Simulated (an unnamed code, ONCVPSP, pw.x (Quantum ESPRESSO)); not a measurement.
# Equation-of-state test of one ONCV potential (Cu)

```json
{
 "Element": "copper",
 "Generator": "ONCVPSP 4.0.1.1 (patched build)",
 "Type": "optimised norm-conserving Vanderbilt (ONCV)",
 "Functional": "LDA (Perdew-Wang 92)",
 "Relativity": "scalar-relativistic",
 "Frozen core": "[Ne]",
 "Valence charge": "19",
 "Reference configuration": "3s2 3p6 3d10 4s1",
 "Partial waves": "3s+4s: rc 1.30 bohr, ncon 4, nbas 7, qcut 12 1/bohr, 2 projectors; 3p: rc 1.05 bohr, ncon 4, nbas 7, qcut 15 1/bohr, 2 projectors, debl 0.8 Ha; 3d: rc 1.35 bohr, ncon 4, nbas 9, qcut 12.3 1/bohr, 1 projector",
 "Local potential": "polynomial inside 0.90 bohr (lpopt 1, dvloc0 0 Ha)",
 "Core correction": "none"
}
```

In the p channel the program set the typed energies aside and used -2.647, 0.250 Ha.

Crystal test: bcc Cu in pw.x 7.5, no spin, 16³ k-points, Fermi–Dirac smearing 0.01 Ry, cutoffs 155/620 Ry. The reference is all-electron LAPW (unnamed code) with the same functional, mesh and smearing; V0 and B0 come from Birch–Murnaghan fits to the pressures at five volumes. Errors are pseudo minus all-electron; Δ is the rms difference of the E(V) curves that follow from these fits, minima aligned, over ±6 % about the mean V0. Mesh and smearing are coarse, so the numbers serve the comparison and aren't converged zero-temperature values; the lattice is a test structure that the element need not adopt.

```tsv
V (Å³/atom)	P all-electron (GPa)	P pseudo (GPa)
10.393	10.69	13.33
10.666	4.87	6.83
10.940	-0.14	0.76
11.213	-4.45	-4.94
11.487	-8.15	-10.13
```

All-electron: a0 = 2.796 Å (V0 = 10.93 Å³/atom), B0 = 186.3 GPa.

Pseudopotential: mean pressure error (GPa): +0.61; a0 (Å): 2.800; a0 error (%): +0.13; B0 error (%): +25.0; Δ (meV/atom): 3.1. This is a poor potential for the solid. Atomic configuration tests: 1 of 4 tests not solved or not reliable.

Q: At the middle volume, how do free energy and pressure move when the wave cutoff is lowered (ecutrho kept at four times it)?

A:

```json
{"cutoff (Ry)": "70", "shift of F (meV/atom)": "+38610.1", "shift of P (GPa)": "-2096.64"}
{"cutoff (Ry)": "93", "shift of F (meV/atom)": "+4662.0", "shift of P (GPa)": "-449.69"}
{"cutoff (Ry)": "124", "shift of F (meV/atom)": "+81.4", "shift of P (GPa)": "-16.20"}
```

The run at the middle volume (145 k-points, 9 iterations) took about 29 s on one core of a shared host (AMD EPYC 9R45 96-Core Processor, 96 threads, 376 GiB, load 59).
